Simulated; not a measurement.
# A plane-wave run on Cu$_{3}$S$_{4}$Cl

The input, for the program (plane waves, PAW):

```yaml
crystal:
  lattice:
    - [3.677317, 2.051764, 3.247329]
    - [-3.736726, 2.034086, 3.32122]
    - [-0.045014, -4.233586, 3.374809]
  atoms:
    - { symbol: S, position: [0.254034, 0.246934, 0.252317] }
    - { symbol: Cl, position: [0.604367, 0.62433, 0.557055] }
    - { symbol: Cu, position: [0.796713, 0.23188, 0.763306] }
    - { symbol: Cu, position: [0.776801, 0.758344, 0.226438] }
    - { symbol: Cu, position: [0.228083, 0.762661, 0.748276] }
    - { symbol: S, position: [0.980196, 0.451213, 0.014245] }
    - { symbol: S, position: [0.992681, 0.921899, 0.47115] }
    - { symbol: S, position: [0.468254, 0.967089, 0.029339] }
kpoints:
  mp_grid: { grid: [4, 4, 4], shift: [0.5, 0.5, 0.0] }
magnetization:
  spin_polarized: true
scf:
  occupations: { method: gaussian, width: 0.0168 }
  lower_state_search: "off"
  max_iter: 200
hamiltonian:
  pseudopotentials: { kind: paw }
  xc: r2scan
basis:
  ecutwfc: 500
  fft_grid_basis: typed
output:
  forces: true
  stress: true
  eigenvalues: true
  populations: true
  elf: true
  write_potential: true
  volumetric_format: npy
  dos:
    e_range: [-12, 8]
    de: 0.05
    projected: { site_lists: { Cl: [Cl], Cu: [Cu], S: [S] } }
checkpoint:
  read: saved_state
```

The saved state is an earlier solution for the same cell, perhaps on another mesh. The state carries no moments; the state need not be the lowest.

Output (shortened):

```
SCF iter   1: F=-24600.6077 eV  Δρ=2.49e-3  dr2=3.36e-3  dr2_τ=5.09e-4  dr2_m=0.00e0  M=0.000 μB ∫|m|=0.000 μB
SCF iter   2: F=-24600.6104 eV  Δρ=1.76e-3  dr2=1.45e-3  dr2_τ=6.29e-4  dr2_m=0.00e0  M=0.000 μB ∫|m|=0.000 μB
SCF iter   3: F=-24600.6099 eV  Δρ=7.18e-4  dr2=1.24e-3  dr2_τ=3.41e-5  dr2_m=0.00e0  M=0.000 μB ∫|m|=0.000 μB
SCF iter   4: F=-24600.6111 eV  Δρ=1.40e-4  dr2=9.41e-5  dr2_τ=1.06e-6  dr2_m=0.00e0  M=0.000 μB ∫|m|=0.000 μB
SCF iter   5: F=-24600.6112 eV  Δρ=6.32e-5  dr2=2.10e-5  dr2_τ=7.92e-8  dr2_m=0.00e0  M=0.000 μB ∫|m|=0.000 μB
SCF iter   6: F=-24600.6112 eV  Δρ=7.33e-5  dr2=2.36e-5  dr2_τ=9.32e-8  dr2_m=0.00e0  M=0.000 μB ∫|m|=0.000 μB
SCF iter   7: F=-24600.6112 eV  Δρ=1.80e-5  dr2=1.96e-6  dr2_τ=2.74e-8  dr2_m=0.00e0  M=0.000 μB ∫|m|=0.000 μB
SCF iter   8: F=-24600.6112 eV  Δρ=9.74e-6  dr2=4.83e-7  dr2_τ=4.86e-9  dr2_m=0.00e0  M=0.000 μB ∫|m|=0.000 μB
SCF iter   9: F=-24600.6112 eV  Δρ=7.14e-6  dr2=2.43e-7  dr2_τ=8.51e-10  dr2_m=0.00e0  M=0.000 μB ∫|m|=0.000 μB
SCF iter  10: F=-24600.6112 eV  Δρ=2.31e-6  dr2=3.29e-8  dr2_τ=1.17e-10  dr2_m=0.00e0  M=0.000 μB ∫|m|=0.000 μB
Magnetization: 0.0000 μB (44.0000 up, 44.0000 down)
Absolute magnetization: 0.0000 μB (∫|ρ↑−ρ↓|)
Spin contamination: 0.0000 ħ² per cell (⟨S²⟩ above its minimum at these occupations)
Per-site moments (μB) at R_I (Å): [(0.0, 0.9100), (0.0, 0.8392), (0.0, 0.9033), (0.0, 0.8392), (0.0, 0.8747), (0.0, 0.9033), (0.0, 0.8636), (0.0, 0.9198)]
Free energy (F): -24600.6112 eV
Harris-Foulkes:  -24600.6112 eV  (|F-HF|=1.50e-8)
Internal energy: -24600.6112 eV  (E = F + TS)
E sigma→0 (E₀):  -24600.6112 eV
Fermi energy:    7.3728 eV
--- Per-component energies (eV) ---
  E_band       = -1670.8635
  E_kinetic    = 1481.4202
  E_local      = -18738.5540  (includes V_loc(G=0)·N_el)
  E_nonlocal   = 1354.7906
  E_hartree    = 8291.7608
  E_xc         = -714.8663
  E_vxc        = -875.9807  (∫ρ·V_xc dr)
  E_paw        = -8159.3078  (= ΣΔE_a)
  E_vpaw       = -1526.9729  (= ΣTr[D̂ρ^β])
  E_aug_tail   = 0.0005  (compensation charges beyond the density's cutoff)
  E_vtau       = 50.9093  (kinetic-family band-sum trace: ∫τ·v_τ [+ j·A + Jᵃ·Aᵃ] dr)
  E_ewald      = -8114.3763
  E_core_change = -1.4788  (= ΣΔE_core)
  E_smearing   =  0.0000  (= −TS)
--- Forces (eV/Å), atoms counted from 1 ---
  atom   1  S      0.5622    -0.0684    -1.1707
  atom   2  Cl     0.5776    -4.0429    -0.5775
  atom   3  Cu     0.4275    -0.3584    -0.6453
  atom   4  Cu     0.2548     2.6094    -1.2404
  atom   5  Cu     0.0430    -0.9542     0.4261
  atom   6  S      0.9065     0.5389     0.5450
  atom   7  S     -1.4905     1.1356     2.8021
  atom   8  S     -1.2811     1.1400    -0.1393
--- Stress (GPa, compression-positive) ---
       -5.8324       0.1600       2.9648
        0.1600       3.7909      -0.1646
        2.9648      -0.1646       2.5950
  P = ⅓ Tr σ = 0.1845 GPa (1.845 kbar)
--- Löwdin populations: 8 sites ---
  site symbol       q [e]    m [muB]
     0      S      5.7237     0.0000
     1     Cl      7.4355     0.0000
     2     Cu     18.3823     0.0000
     3     Cu     18.2694     0.0000
     4     Cu     18.3311     0.0000
     5      S      6.3568     0.0000
     6      S      6.4071     0.0000
     7      S      6.4189     0.0000
  spilling = 0.0077 (of n_electrons = 88.0000)
```

Total energies depend on the potentials used, so only differences within one code and one set of settings carry meaning.

Origin: a cell with some sites substituted, so it need not be a known compound. Caveats: the input typed no starting moments; atoms or cell far from equilibrium.

Run time: the run behind this (8 atoms in its input) needed 43 s on one thread (processor not recorded). The program was a development build.
